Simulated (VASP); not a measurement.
Runs of VASP 6.6.1 on AlRu. It takes space group P4/mmm (No. 123, tetragonal). Conventional cell: a = 2.851 Å, b = 2.851 Å, c = 3.866 Å, α = 90.00°, β = 90.00°, γ = 90.00°. Al (site symmetry 4/mmm) is surrounded by 8 Ru at 2.79 Å and 4 Al at 2.85 Å. Ru (site symmetry 4/mmm) has 8 Al at 2.79 Å and 4 Ru at 2.85 Å as nearest neighbours. The cell was built by a generator and needn't be a form met in nature.

| task | level | potentials or basis | cell | cutoff (eV) | smearing | gap on the mesh (eV) | pressure (GPa) | relaxed volume (Å³/atom) |
| --- | --- | --- | --- | --- | --- | --- | --- | --- |
| relaxation of cell and atoms | PBE | VASP PAW PBE potentials, release 64 (Al, Ru_pv) | relaxed | 600 | methfessel-paxton 0.2 eV | none | 0.1 | 13.53 |
| single point | PBE | VASP PAW PBE potentials, release 64 (Al, Ru_pv) | as given | 520 | fermi-dirac 0.05 eV | none | -17.1 | - |
| relaxation of cell and atoms | RPBE | VASP PAW PBE potentials, release 64 (Al, Ru_pv) | relaxed | 600 | methfessel-paxton 0.2 eV | none | 0.0 | (a) |
| single point | vdW-DF | VASP PAW PBE potentials, release 54 (Al, Ru_pv) | as given | 520 | fermi-dirac 0.1 eV | none | -12.3 | - |

Alike in all rows: no spin polarisation; k mesh 9 × 9 × 7.

Q: Estimate the missing entries.

A: (a) 13.76.

Caveats: the PAW data sets were made with another functional, which shifts forces and pressure a little (some runs); so large a pressure means that the cell lies far from this level's equilibrium, or that cutoff or potentials fall short (some runs).

A k mesh can miss the band edges, and the runs leave out spin-orbit coupling on Ru.

A gap of «none» marks a metal or a gap under the smearing width.

Wall time of the runs with 2 atoms in the input: PBE single point, 48 s; vdW-DF single point, 51 s; RPBE cell relaxation, 3.7 min; PBE cell relaxation, 5.7 min. They ran on one MPI rank of AMD EPYC 7R43 (Zen 3). Launch command: `mpirun -np 1 vasp_std > vasp.out`. Each time covers all that its run computed. The hosts were shared with other jobs, which can slow a run.
